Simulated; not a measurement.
# PaAs, relaxed from a CuPt-type start to space group Fm-3m (read at 0.02 Å)

Computed with an electronic-structure code (plane waves, PAW, 500 eV cutoff): r²SCAN, scalar-relativistic, collinear spin, Γ-centred 10×10×10 mesh, 0.05 eV Gaussian smearing. The datasets are the program's generated set soft_2.

```
Pa As
1.0
     2.04354    1.17984    3.33993
    -2.04354    1.17984    3.33993
     0.00000   -2.35968    3.33993
Pa As
1 1
Direct
  0.50000 0.50000 0.50000
  0.00000 0.00000 0.00000
```

This is a trial structure: such lanthanide and actinide compounds mostly take the rock-salt structure.

Magnetic state: non-magnetic, site spin moments none.

Cell and atoms are those of this level's equilibrium.

The cell has space group Fm-3m (read at 0.01 Å). In it the stress is 0.02, 0.02, -0.04, 0.00, 0.00, 0.00 GPa and the largest force component 0.000 eV/Å. Each change below starts from this cell, without further relaxation. Stress is in GPa, positive in compression, in the order xx, yy, zz, yz, xz, xy; energies are counted from the cell above and are free energies with the smearing's entropy, which match forces and stress in a metal.

Task: What happens when atom 2 (As) is moved by 0.20 Å along z?

Result: The energy changes by 183.4 meV per cell, and the force on it along the shift is -1.819 eV/Å (−F/u = 9.10 eV/Å²). Stress: 2.18, 2.18, 0.60, 0.00, 0.00, 0.00.
| atom | Fx (eV/Å) | Fy | Fz |
| --- | --- | --- | --- |
| Pa1 | 0.000 | 0.000 | 1.819 |
| As2 | 0.000 | 0.000 | -1.819 |
In a harmonic crystal the energy would rise by −½F·u = ½ × 9.10 × 0.20² eV = 181.9 meV, which matches.

No spin–orbit coupling, a notable omission for heavy elements. The run wasn't fully tested for a lower electronic state. The starting moments died out; a magnetic state reached from other starts isn't excluded.

Time and hardware: of two timed runs behind this (inputs of 2 atoms), the shorter took 76 s of wall time and the longer 2.1 min, on 2 threads (processor not recorded). Of these: r2SCAN single point, 76 s. The program was a development build.
